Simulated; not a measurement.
Method: DFT PBE, scalar-relativistic, plane waves, PAW. All cells share a 420 eV cutoff and Γ-centred k meshes spaced about 0.3 Å⁻¹ or finer (0.25 for metals, 2π included). No spin polarisation.

Temperature and zero-point effects are left out.

Two forms of InGaSe were relaxed alike.

A.

```
CELL_PARAMETERS angstrom
4.42806 0.00000 0.00000
0.00000 4.42806 0.00000
0.00000 0.00000 7.49703
ATOMIC_POSITIONS crystal
In 0.00000 0.50000 0.31372
In 0.50000 0.00000 0.68628
Ga 0.00000 0.00000 0.00000
Ga 0.50000 0.50000 0.00000
Se 0.00000 0.50000 0.68442
Se 0.50000 0.00000 0.31558
```

B.

```
CELL_PARAMETERS angstrom
4.20279 0.00000 0.00000
0.00000 4.20279 0.00000
0.00000 0.00000 8.58721
ATOMIC_POSITIONS crystal
In 0.50000 0.00000 0.32492
In 0.00000 0.50000 0.67508
Ga 0.00000 0.50000 0.01802
Ga 0.50000 0.00000 0.98198
Se 0.00000 0.50000 0.32147
Se 0.50000 0.00000 0.67853
```

Task: Which would you expect to be lower, and how large is the difference?

Result: B is lower, by 16 meV/atom. A has space group P4/nmm (No. 129), 24.5 Å³/atom and no gap on its mesh; B has space group P4/nmm (No. 129), 25.3 Å³/atom and no gap. Counting Se atoms around Ga and In (those within 1.25 times the shortest such distance or 1.15 times the sum of covalent radii, 1.27 where that leaves under three; a plus sign parts nearer from farther groups; the shortest distance is added where it exceeds 1.18 times the sum of covalent radii), A has In 1+4, Ga 4 from 3.2 Å and B has In 5, Ga 1. The lower one is the more open, so pressure narrows the difference. In A, In has 1 Se at 2.78 Å, 4 Se at 3.13 Å and 4 Ga at 3.23 Å; Ga is surrounded by 4 Ga at 3.13 Å, 4 In at 3.23 Å and 4 Se at 3.24 Å; around Se lie 1 In at 2.78 Å, 4 In at 3.13 Å and 4 Ga at 3.24 Å. In B, In has 1 Ga at 2.94 Å and 5 Se at 2.97–3.04 Å; Ga is surrounded by 1 Se at 2.61 Å, 1 In at 2.94 Å and 4 Ga at 2.99 Å; around Se lie 1 Ga at 2.61 Å and 5 In at 2.97–3.04 Å. Both come from trial cells of a structure search, whose lowest cell (P3m1, 25.4 Å³/atom) lies 58 meV/atom below the lower of the two.

The k mesh leaves some 4 meV/atom of noise in the energy of each metallic cell. Cells relaxed within their symmetry can be saddle points. Some candidate types were left out of the draw beforehand, so a known form may be missing.

Timing: 3 of the runs behind this (PBE cell relaxation; inputs of 3 to 6 atoms) took 94 s to 3.2 min of wall time each, on one thread of Intel Xeon Platinum 8375C (Ice Lake). Launch command: `dft run input.yaml --threads 1 --pin off --max-ram 2560MiB --backend cpu --events-out ev --progress --plain --runs-dir out`. The hosts were shared, so the times are rough. The program was a development build.
